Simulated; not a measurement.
# LaB6 (CaB6 type): a single-point run

Aim: a sound single-point run of LaB6 (CaB6 type). The structure is shown as the input types it.

Program: an electronic-structure code. Level of theory: Kohn-Sham DFT, with the functional, basis and potentials that each input names (as first typed). These are calculated values, not measurements.

1 further run of the same task is left out (it didn't finish).

### Step 1. Starting point

The structure is cubic, space group Pm-3m (No. 221). The conventional cell has a = 4.152 Å, b = 4.152 Å, c = 4.152 Å, α = 90.00°, β = 90.00°, γ = 90.00°. La (site symmetry m-3m) is surrounded by 24 B at 3.05 Å. B (site symmetry 4mm) has 5 B at 1.66 to 1.76 Å as nearest neighbours.

Coordinates:

```
La B
1.0
     4.15234    0.00000    0.00000
     0.00000    4.15234    0.00000
     0.00000    0.00000    4.15234
La B
1 6
Direct
  0.00000 0.00000 0.00000
  0.20008 0.50000 0.50000
  0.79992 0.50000 0.50000
  0.50000 0.50000 0.20008
  0.50000 0.50000 0.79992
  0.50000 0.20008 0.50000
  0.50000 0.79992 0.50000
```

### Step 2. Input and run

Input file input.yaml:

```yaml
crystal:
  lattice:
    - [4.1523441329, 0.0, 0.0]
    - [0.0, 4.1523441329, 0.0]
    - [0.0, 0.0, 4.1523441329]
  atoms:
    - { symbol: La, position: [0.0, 0.0, 0.0] }
    - { symbol: B, position: [0.2000751123, 0.5, 0.5] }
    - { symbol: B, position: [0.7999248877, 0.5, 0.5] }
    - { symbol: B, position: [0.5, 0.5, 0.2000751123] }
    - { symbol: B, position: [0.5, 0.5, 0.7999248877] }
    - { symbol: B, position: [0.5, 0.2000751123, 0.5] }
    - { symbol: B, position: [0.5, 0.7999248877, 0.5] }
basis:
  ecutwfc: 500
  ecutrho_ratio: 4
kpoints:
  mp_grid: { grid: [8, 8, 8] }
hamiltonian:
  xc: r2scan
  hubbard: { sites: [{ species: La, l: f, u_eff: 20.0 }] }
scf:
  occupations: { method: gaussian, width: 0.05 }
  max_iter: 60
output:
  forces: true
  stress: true
```

On the command line:

```sh
> dft run input.yaml --threads 4 --pin off --max-ram 8192MiB --backend cpu --events-out ev --progress --plain --runs-dir out
```

Q: Will this input give a usable result? If not, why, and what should change?

The program finished normally, with warnings (filled band counts differ across k points). That alone doesn't make the input a sound one.

The suspect setting: hamiltonian.hubbard.sites is [{species: La, l: f, u_eff: 20.0}]. The U is far outside the few eV that correlated shells need; it reshapes the shell's occupations.

To check: delete hamiltonian.hubbard.sites.

Cost: of two timed runs behind this (inputs of 7 atoms), the shorter needed 3 s of wall time and the longer 16 s, on 4 threads of Arm Neoverse V2. Of these: r2SCAN single point, 16 s. The hosts were shared, so the times are rough. The program was a development build.
